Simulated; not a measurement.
# Two states of RbGdS

```
Rb Gd S
1.0
     4.77517   -0.02626    0.03206
    -0.02626    4.65528    0.03867
     0.05161    0.06225    7.59673
Rb Gd S
2 2 2
Direct
  0.97930 0.53237 0.66232
  0.49857 0.00349 0.36913
  0.02269 0.94909 0.98166
  0.50314 0.48842 0.99387
  0.97422 0.52044 0.20622
  0.46773 0.00730 0.78715
```

Single point with PBE, with U = 4.87 eV and J = 0.96 eV on Gd f (all-electron-ortho-atomic projectors). Cutoff 420 eV, PAW datasets, 4×4×3 (shifted by 0, 0, 0.5 steps) k mesh, methfessel-paxton filling (width 0.0311 eV).

State A: Gd3 up, Gd4 up (collinear spin). State B: Gd3 up, Gd4 down (collinear spin).

Q: Compare the two self-consistent states.

A: State A is lower by 78.8 meV an atom at zero smearing.

```csv
state,free energy (meV/atom),largest moment in a small sphere (μB),net moment (μB/cell),gap on mesh (eV),pressure (GPa),largest force (eV/Å)
A,0.0,7.54,17.79,metal,6.6,2.36
B,78.8,7.38,2.30,metal,5.9,2.41
```

Origin: a cell with some sites substituted, so it need not be a known compound. Caveats: another magnetic order, which this cell may not hold, can open a gap; the k mesh is coarse if the cell is a metal; atoms or cell far from equilibrium.

Run times: of two timed runs behind this (inputs of 6 atoms), the shorter took 82 s of wall time and the longer 90 s, on one thread (processor not recorded). Launch command: `dft run input.yaml --threads 1 --pin off --max-ram 2560MiB --backend cpu --events-out ev --progress --plain --runs-dir out`. The program was a development build.
